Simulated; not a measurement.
This run works on a generated trial structure, not on a known crystal.

Input and command of a plane-wave DFT calculation:

```yaml
crystal:
  lattice:
    - [3.7095324891, 2.1416995811, 8.2253954458]
    - [-3.7095324891, 2.1416995811, 8.2253954458]
    - [0.0, -4.2833991623, 8.2253954458]
  atoms:
    - { symbol: B, position: [0.847884708, 0.847884708, 0.847884708] }
    - { symbol: B, position: [0.347884708, 0.347884708, 0.347884708] }
    - { symbol: I, position: [0.326701688, 0.6449496569, 0.0721284571] }
    - { symbol: I, position: [0.6449496569, 0.0721284571, 0.326701688] }
    - { symbol: I, position: [0.0721284571, 0.326701688, 0.6449496569] }
    - { symbol: I, position: [0.5721284571, 0.1449496569, 0.826701688] }
    - { symbol: I, position: [0.826701688, 0.5721284571, 0.1449496569] }
    - { symbol: I, position: [0.1449496569, 0.826701688, 0.5721284571] }
basis:
  ecutwfc: 420
kpoints:
  mp_grid: { grid: [6, 6, 6] }
hamiltonian:
  xc: pbe
scf:
  occupations: { method: gaussian, width: 0.02 }
output:
  forces: true
  stress: true
  eigenvalues: true
relax:
  adjacent_minimum: "off"
  f_tol: 0.01
  max_steps: 80
  cell: { stress_tol: 0.05 }
```

```bash
dft run input.yaml --threads 1 --pin off --max-ram 2560MiB --backend cpu --events-out ev --progress --plain --runs-dir out
```

Processor: Arm Neoverse V2, 1 thread, on a host shared with other jobs.

Q: Estimate time, memory and problem size.

A: About 9.5 min, peak memory 1 GiB. It solves 65 bands at 32 k points (after reduction by symmetry) with about 8255 plane waves (on the last cell), in 49 SCF iterations over 7 ionic steps.
